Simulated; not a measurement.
An input:

```yaml
crystal:
  lattice:
    - [-1.6598152488, 1.6592162278, 1.2250799119]
    - [1.6592162278, -1.6598152488, 1.2250799119]
    - [2.9094755424, 2.9094755424, -1.22617702]
  atoms:
    - { symbol: Mn, position: [0.9999032545, 9.67455e-05, 0.0] }
    - { symbol: Mn, position: [0.7500967455, 0.2499032545, 0.5] }
hamiltonian:
  xc: r2scan
  pseudopotentials:
    kind: paw
    paw:
      Mn: "pseudopotentials/Mn.paw"
basis:
  ecutwfc: 500
  fft_grid_basis: typed
kpoints:
  mp_grid: { grid: [17, 17, 9], shift: [0, 0, 0] }
magnetization:
  spin_polarized: false
scf:
  occupations: { method: fermi_dirac, width: 0.1 }
  lower_state_search: "off"
output:
  stress: true
  write_density: true
  write_potential: true
  elf: true
  volumetric_format: npy
```

Output

```
Engine: dft, x86_64-unknown-linux-gnu
Pseudopotentials: kind: paw
Pseudopotential: Mn, paw, valence charge 15, recommended cutoff 500 eV (meta_gga) 
Functional definition: r2SCAN
  parameter k0 = 0.174
  parameter k1 = 0.065
  parameter a1 = 4.9479
  exchange = r2scan_x(k0 = k0, k1 = k1, a1 = a1)
  correlation = r2scan_c
Crystal: 2 atoms, lattice volume = 23.658 Å³
Basis set: ecut = 500 eV, 591 PW (Γ), exchange–correlation on 80×80×128 points (64 copies of the dense FFT grid, shifted against one another)
Bands: 19, of which v1, the nominal top of the filled ones, is band 15 counted from 1 (14 counted from 0)
Symmetry: 4 space group operations
Space group: C2/c (ITA 15), of the structure as read, at distance tolerance 2.9e-5 Å
k-points: 693 of 2601
Non-local potential: Mn, projectors of the file, l = 0: 3, l = 1: 2, l = 2: 3, l = 3: 1
PAW form: soft (Blöchl's): semilocal exchange-correlation on the pseudo side does not see the compensation charge
PAW frozen core: Mn, regenerated for the run's functional (the file was generated under x = pbe(κ = 0.804, μ = 0.2195149727645171), c = pbe(β = 0.06672455060314922))
PAW one-centre angular grid: Mn, 590 points (default); XC on 160 Gauss nodes
Initial density: superposition of atomic densities (neutral atoms: chi_scale 0, normalization atom), corrected by the library's trained network
Initial wavefunctions: pseudopotential atomic-orbital guess
Functional: x = r2scan, c = r2scan; τ floored in thin density (d = 2e-4 eV/Å³)
SCF iter   1: F=-7806.539491 eV  HF=-7806.498119 eV  |F-HF|=4.14e-2  |Δ(HF+E_count)|=         —  Δρ=1.36e-2  dr2=2.41e-2  dr2_τ=6.74e-2  ethr=1.77e-3  ⟨swp⟩=4.4  Hψ=109942  notcnv=0
automatic band count: the SCF goes on with 23 bands, as 19 were too few: the levels above may hold too much charge
SCF iter   2: F=-7806.561823 eV  HF=-7806.562805 eV  |F-HF|=9.82e-4  |Δ(HF+E_count)|=   6.47e-2  Δρ=7.07e-3  dr2=4.72e-3  dr2_τ=2.24e-4  ethr=8.05e-5  ⟨swp⟩=2.2  Hψ=39704  notcnv=0  defer=177
SCF iter   3: F=-7806.563912 eV  HF=-7806.563150 eV  |F-HF|=7.63e-4  |Δ(HF+E_count)|=   3.45e-4  Δρ=3.29e-3  dr2=5.19e-4  dr2_τ=5.41e-5  ethr=1.57e-5  ⟨swp⟩=2.2  Hψ=26852  notcnv=0  defer=177
SCF iter   4: F=-7806.564030 eV  HF=-7806.564065 eV  |F-HF|=3.46e-5  |Δ(HF+E_count)|=   9.15e-4  Δρ=7.78e-4  dr2=5.39e-5  dr2_τ=1.84e-6  ethr=1.73e-6  ⟨swp⟩=2.3  Hψ=27295  notcnv=0  defer=177
SCF iter   5: F=-7806.564050 eV  HF=-7806.564057 eV  |F-HF|=7.27e-6  |Δ(HF+E_count)|=   7.60e-6  Δρ=3.37e-4  dr2=1.48e-5  dr2_τ=1.86e-7  ethr=1.80e-7  ⟨swp⟩=1.0  Hψ=15762  notcnv=0  defer=177
SCF iter   6: F=-7806.564055 eV  HF=-7806.564057 eV  |F-HF|=1.93e-6  |Δ(HF+E_count)|=   3.59e-7  Δρ=1.54e-4  dr2=3.09e-6  dr2_τ=3.39e-8  ethr=4.93e-8  ⟨swp⟩=3.0  Hψ=28187  notcnv=0  defer=177
SCF iter   7: F=-7806.564057 eV  HF=-7806.564057 eV  |F-HF|=3.38e-7  |Δ(HF+E_count)|=   1.77e-7  Δρ=6.20e-5  dr2=5.13e-7  dr2_τ=1.20e-8  ethr=1.03e-8  ⟨swp⟩=1.8  Hψ=19731  notcnv=0  defer=177
SCF iter   8: F=-7806.564057 eV  HF=-7806.564057 eV  |F-HF|=9.10e-9  |Δ(HF+E_count)|=   4.87e-8  Δρ=1.09e-5  dr2=1.44e-8  dr2_τ=5.07e-10  ethr=3.33e-10  ⟨swp⟩=9.7  Hψ=104467  notcnv=0
SCF 1 converged in 8 iterations: F = -7806.564057 eV  dr2 = 1.44e-8
SCF converged after 8 iterations
Free energy (F): -7806.564057 eV
Harris-Foulkes:  -7806.564057 eV  (|F-HF|=9.10e-9)
Internal energy: -7806.431533 eV  (E = F + TS)
E sigma→0 (E₀):  -7806.497795 eV
Entropy (-TS):   -0.132525 eV (-66.262 meV/atom)
Fermi energy:    18.221063 eV
--- Per-component energies (eV) ---
  E_band       = -416.140537
  E_kinetic    = 611.591016
  E_local      = -3333.102372  (includes V_loc(G=0)·N_el)
  E_nonlocal   = 475.523140
  E_hartree    = 1374.867640
  E_xc         = -221.324155
  E_vxc        = -326.285060  (∫ρ·V_xc dr)
  E_paw        = -2611.850643  (= ΣΔE_a)
  E_vpaw       = -616.056092  (= ΣTr[D̂ρ^β])
  E_aug_tail   = -0.000008  (compensation charges beyond the density's cutoff)
  E_vtau       = 22.462225  (kinetic-family band-sum trace: ∫τ·v_τ [+ j·A + Jᵃ·Aᵃ] dr)
  E_ewald      = -4101.570063
  E_core_change = -0.566086  (= ΣΔE_core)
  E_smearing   = -0.132525  (= −TS)
  E_closure    = 0.000000  (closes the sum)
  Σ components = -7806.564057   (vs F -7806.564057, Δ=0.00e0)
--- Stress (GPa, compression-positive) ---
      -26.560440      -0.864021      -0.005472
       -0.864021     -26.560440      -0.005472
       -0.005473      -0.005473     -26.028918
  P = ⅓ Tr σ = -26.3833 GPa (-263.833 kbar)
--- Band table (eV; the first three rows and the last of 693) ---
  k-point 0: bands = ["-64.3275", "-64.1958", "-32.0617", "-31.5322", "-31.4727", "-31.4682", "-31.3876", "-31.3865", "9.5767", "13.7472", "16.2439", "16.3425", "17.2188", "17.7607", "17.8724", "17.8946", "18.4742", "18.8403", "18.8920", "19.6968", "26.6587", "36.8452", "41.4456"]
  k-point 1: bands = ["-64.3235", "-64.1998", "-32.0419", "-31.5317", "-31.4755", "-31.4644", "-31.4085", "-31.3880", "9.7076", "13.6998", "16.2129", "16.3479", "17.2498", "17.6616", "17.8218", "17.9605", "18.1887", "18.7635", "18.9325", "19.6966", "27.2568", "37.0002", "41.1195"]
  k-point 2: bands = ["-64.3122", "-64.2113", "-31.9846", "-31.5296", "-31.4832", "-31.4684", "-31.4543", "-31.3925", "10.0920", "13.5084", "16.1397", "16.3779", "17.2332", "17.3446", "17.4564", "18.0604", "18.0728", "18.5614", "19.0438", "19.6794", "28.7723", "37.4291", "39.7833"]
  k-point 692: bands = ["-64.2160", "-64.2139", "-31.9646", "-31.9594", "-31.5361", "-31.5306", "-31.5043", "-31.5020", "13.6420", "13.6941", "15.2547", "15.2638", "18.3135", "18.3749", "18.6085", "18.6310", "19.5246", "19.5373", "19.8256", "20.1400", "26.8529", "27.1014", "36.4436"]
```

Launched by

```sh
dft run input.yaml --threads 1 --pin off --max-ram 3584MiB --backend cpu --events-out ev --progress --plain --runs-dir out
```

On 1 thread of Intel(R) Xeon(R) Platinum 8259CL CPU @ 2.50GHz (Skylake/Cascade Lake) (shared host) this took about 81 s of wall time and 81 s of CPU time.
